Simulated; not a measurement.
This trial cell of Cd₄O₃ was written down by chemical analogy (P4/mmm, No. 123). Its size is a guess.

```
CELL_PARAMETERS angstrom
3.37000 0.00000 0.00000
0.00000 3.37000 0.00000
0.00000 0.00000 10.00000
ATOMIC_POSITIONS crystal
Cd 0.50000 0.50000 0.76000
Cd 0.00000 0.00000 0.00000
Cd 0.50000 0.50000 0.24000
Cd 0.00000 0.00000 0.50000
O 0.00000 0.00000 0.75500
O 0.50000 0.50000 0.00000
O 0.00000 0.00000 0.24500
```

Theory: DFT PBE, scalar-relativistic, plane waves, PAW. Cutoff 420 eV, Gaussian smearing, Γ-centred meshes. Cell and atoms relax first on a coarse mesh, the cell is then made exact in the group found at 0.06 to 0.08 Å, and last on a converged mesh; the steps can't lower the symmetry of their start. No spin polarisation.

A guess keeps its type if space group and coordination stay and the shape of the cell changes little (axis ratios within about 15 %, angles within 6°); the volume may change.

Task: Will the relaxed cell still be of the starting type?

Result: It keeps its type. The symmetry stays P4/mmm (No. 123). The volume per atom shrinks by 2.3 %, from 16.2 to 15.8 Å³. The shortest distance goes from 2.38 Å (Cd–O) to 2.33 Å (Cd–O). The ratio c/a of the conventional cell changes by a factor of 1.04. Counting neighbours within 15 % of an atom's shortest distance, the start has Cd 2/5/6, O 6 and the end Cd 2/5/6, O 6.

The last run used a 10×10×4 mesh (in the run's order of axes) for its 7-atom cell and Gaussian smearing of 0.10 eV. A later test with randomly moved atoms came back to the same energy, though modes that don't fit the test's cell weren't probed. Another cell of the same search, in R-3m, lies 56 meV/atom lower, so this cell isn't the stable form at this level.

In counts of neighbours, a slash parts the counts of unlike sites.

Wall-clock times with 7 atoms in the input, where recorded: PBE single point (2 runs), 24 s each; PBE cell relaxation (3 runs), 16 s to 4 min each. They ran on one thread of Arm Neoverse V2. Launch command: `dft run input.yaml --threads 1 --pin off --max-ram 2560MiB --backend cpu --events-out ev --progress --plain --runs-dir out`. Each time covers all that its run computed. The hosts were shared with other jobs. The program was a development build.
